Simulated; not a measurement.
These are results of DFT PBE, scalar-relativistic, plane waves, PAW, not measurements. All cells share a 420 eV cutoff and Γ-centred k meshes spaced about 0.3 Å⁻¹ or finer (0.25 for metals, 2π included). Collinear spin in cells that started with moments and kept them past the coarse steps, no spin elsewhere.

All energies are static (0 K, no zero-point motion). All come from trial cells, and lower structures may exist.

**Question.** These unrelaxed guesses for WCl₅ are each relaxed within their symmetry. Order them by the energy at which they end, lowest first.
A.

```xyz
6
Lattice="-3.4720 3.4720 3.4040 3.4720 -3.4720 3.4040 3.4720 3.4720 -3.4040" Properties=species:S:1:pos:R:3 pbc="T T T"
W     0.0000    0.0000    1.2358
Cl    2.5350    1.3684    1.3482
Cl    4.4089   -1.3684    1.3482
Cl   -1.3684    2.5350    1.3482
Cl    1.3684    4.4089    1.3482
Cl    0.0000    0.0000    5.1317
```

B.

```xyz
12
Lattice="7.2000 0.0000 0.0000 -3.6000 6.2354 0.0000 0.0000 0.0000 7.2000" Properties=species:S:1:pos:R:3 pbc="T T T"
W     0.0000    4.1569    1.8000
W     3.6000    2.0785    5.4000
Cl    1.9692    5.2938    1.8000
Cl   -1.9692    5.2938    1.8000
Cl    0.0000    1.8831    1.8000
Cl    0.0000    4.1569    4.0968
Cl    0.0000    4.1569    6.7032
Cl    3.6000    4.3523    5.4000
Cl    5.5692    0.9415    5.4000
Cl    1.6308    0.9415    5.4000
Cl    3.6000    2.0785    3.1032
Cl    3.6000    2.0785    0.4968
```

C.

```xyz
12
Lattice="6.0870 0.0000 0.0000 -2.0293 6.7297 0.0000 -1.0148 -2.1411 7.4923" Properties=species:S:1:pos:R:3 pbc="T T T"
W     3.0431    3.5975    5.8739
W    -0.0001    0.9911    1.6183
Cl    4.0171    3.9645    3.8360
Cl    2.0693    1.6152    5.2746
Cl   -1.1570    2.4963    6.6307
Cl    1.1561    4.7721    5.2371
Cl    3.0838    5.5551    0.7193
Cl   -0.9741    0.6241    3.6562
Cl    0.9737    2.9734    2.2177
Cl    4.1999    2.0923    0.8616
Cl    1.8869   -0.1835    2.2552
Cl   -0.0409   -0.9665    6.7730
```

D.

```xyz
6
Lattice="-4.0200 4.0200 2.3750 4.0200 -4.0200 2.3750 4.0200 4.0200 -2.3750" Properties=species:S:1:pos:R:3 pbc="T T T"
W     0.0000    0.0000    0.0000
Cl    3.2964    1.8492    2.3750
Cl    5.8692    0.7236    0.0000
Cl    0.7236    2.1708    0.0000
Cl   -1.8492    3.2964    2.3750
Cl    0.0000    0.0000    2.3750
```

**Answer.** C (ends in P-1, 0 meV/atom), B (ends in P6_3/mmc, 33 meV/atom), A (ends in I4, 47 meV/atom), D (ends in I4/m, 105 meV/atom).

For metals, differences of a few meV/atom aren't resolved. No dispersion correction is applied, so the spacing and binding between layers, chains or molecules are poorly described (P-1, P6_3/mmc, I4, I4/m), and this can change margins and order among such cells. These runs have no spin–orbit coupling, which can matter for W. The magnetic state reached may not be the lowest. With atoms moved at random, P-1 came back. Without a clear test, and held by symmetry: P6_3/mmc, I4 and I4/m. Some structure types and database cells were kept out of the candidates from the start, so a known form may be missing.

Run times: 8 of the runs behind this (PBE cell relaxation; inputs of 6 to 12 atoms) needed 9.4 s to 13 min of wall time each (median 2.2 min), on 1 to 4 threads of Intel Xeon at 2.7 GHz. Launch command of the longest: `dft run input.yaml --threads 1 --pin off --max-ram 2560MiB --backend cpu --events-out ev --progress --plain --runs-dir out`. The hosts were shared with other jobs. The program was a development build.
